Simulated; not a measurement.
## A sheet of MgO under strain

A free-standing layer, 2 atoms in a cell of 3.294 × 3.294 Å at 120° (honeycomb type), 0.00 Å between its outer nuclei, built from a prototype, its stability not tested in these runs. The program: PBE+D3(BJ), PAW, 420 eV, 9×9×1 mesh. It is strained by x per cent equally along both axes, atoms relaxed; y is the tensile stress along x per length. Symmetry keeps the layer flat. The small cell can't ripple, as a free sheet would under compression.

| x (%) | y (N/m) |
| --- | --- |
| -4.0 | ? |
| -2.0 | -2.85 |
| 0.0 | 0.00 |
| 2.0 | 2.29 |
| 4.0 | 4.12 |
| 7.0 | 6.16 |

Task: Fit y = c1 x + c2 x² to the other rows, give the stiffness, and predict the missing row.

Result: Least squares on the rows shown. y = 1.277 x − 0.05737 x². The stiffness C11 + C12 is 100 c1 = 128 N/m, and the parabola would peak at x = 11 %, far outside the rows, so that is no strength. At x = -4.0 the fit asked for gives -6.03 N/m. The run gave -6.39 N/m, so the fit is 0.36 N/m too high, 2.9 % of the span of the series, against an rms of 0.05 N/m on the fitted rows. The row lies outside the fitted range. With a term in x³ added, a fit to the same known rows predicts -6.34 N/m, so most of the miss is curvature that the known rows already hold.

Wall time of the runs with 2 atoms in the input, where recorded: PBE+D3(BJ) relaxation (5 runs), 5.6 to 6.6 s each on one thread (processor not recorded); PBE+D3(BJ) cell relaxation, 45 s on one thread of Intel Xeon at 2.5 GHz (Skylake/Cascade Lake). This isn't a like-for-like benchmark. Some hosts were shared with other jobs. The program was a development build.
